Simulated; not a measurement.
This guess for AlGa5Sb6 is about to be relaxed.

```
Al Ga Sb
1.0
     4.08373    0.00000    0.00000
     0.00000    4.08373    0.00000
     0.00000    0.00000   17.32579
Al Ga Sb
1 5 6
Cartesian
  0.0000 0.0000 0.0000
  0.0000 0.0000 11.5505
  2.0419 2.0419 14.4382
  2.0419 2.0419 2.8876
  0.0000 0.0000 5.7753
  2.0419 2.0419 8.6629
  2.0419 0.0000 12.9943
  0.0000 2.0419 15.8820
  2.0419 0.0000 1.4438
  0.0000 2.0419 4.3314
  2.0419 0.0000 7.2191
  0.0000 2.0419 10.1067
```

All numbers below come from DFT PBE, scalar-relativistic, plane waves, PAW. Cutoff 420 eV, Gaussian smearing, Γ-centred meshes. Cell and atoms relax first on a coarse mesh and then on a finer one. In between, the cell is made exact in the group found at 0.06 Å. In metals the finer mesh still leaves noise of several meV/atom or more. The steps can't lower the symmetry of their start. No spin polarisation.

A guess keeps its type if space group and coordination stay and the shape of the cell changes little (axis ratios within about 15 %, angles within 6°); the volume may change.

Q: Does it keep its structure type, or change into something else?

A: It keeps its type. The symmetry stays P-4m2 (No. 115). The volume per atom grows by 24.7 %, from 24.1 to 30.0 Å³. The shortest distance goes from 2.50 Å (Al–Sb and Ga–Sb) to 2.69 Å (Ga–Sb). The ratio c/a of the conventional cell changes by a factor of 1.00. Counting neighbours within 15 % of an atom's shortest distance, the start has Al 4, Ga 4, Sb 4 and the end Al 4, Ga 4, Sb 4.

Energies over the elements count from the elements' standard structures at the same level, with no fitted energy shifts.

Q: At what energy does it end?

A: −0.17 eV/atom. A negative formation energy is needed for stability but isn't enough: competing phases decide.

The last run used an 8×8×2 mesh (in the run's order of axes) for its 12-atom cell and Gaussian smearing of 0.10 eV. These runs have no spin–orbit coupling, which can matter for Sb. Symmetry constrained the relaxation, so the result can be a saddle point.

Wall time of the runs with 12 atoms in the input, where recorded: PBE single point, 15 s; PBE cell relaxation (3 runs), 2.4 to 11 min each. They ran on one thread of Arm Neoverse V2. Launch command: `dft run input.yaml --threads 1 --pin off --max-ram 2560MiB --backend cpu --events-out ev --progress --plain --runs-dir out`. Each time covers all that its run computed. The hosts were shared, so the times are rough. The program was a development build.
